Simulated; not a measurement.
A crystal relaxed with r2SCAN in a plane-wave code has space group P6_3mc (No. 186) and a = 3.199 Å, c = 10.530 Å.

```tsv
atom	site	x	y	z
Xx	2a	0.0000	0.0000	0.0008
Xx	2b	0.3333	0.6667	0.2493
P	2a	0.0000	0.0000	0.1869
P	2b	0.3333	0.6667	0.4380
```

The r2SCAN gap is indirect, 1.52 eV (Γ to M), below the direct gap of 3.28 eV at Γ. With HSE06 the valence top lies at Γ and the conduction bottom at M, 2.06 eV higher; the smallest vertical gap, at Γ, is 4.01 eV. Meshes: r2SCAN 12×12×4, HSE06 6×6×2. r2SCAN's ε∞ is 8.7 along x and y, 9.1 along z.

Problem. Which element is Xx?
A. B
B. Al
C. Tl
D. In

Solution. A. Xx is B: BP (4H polytype). B has 4 P at 1.96 Å; B has 4 P at 1.96–1.99 Å; P has 4 B at 1.96 Å; P has 4 B at 1.96–1.99 Å.

Note: simulated data, non-magnetic, for a generated structure that need not be the stable one.

The meshes of the hybrids are coarse, so their gaps aren't converged to the digits shown.

For a response run the program warns that the ground state's bands aren't all converged, so ε∞ carries an extra error.

Run times: 7 timed runs behind this (inputs of 8 atoms) needed 6.5 to 82 s of wall time each (median 31 s), on 2 threads of AMD EPYC 7R13 (Zen 3), plus one NVIDIA H100 GPU for 3 of the runs. The hosts were shared, so the times are rough. The program was a development build.
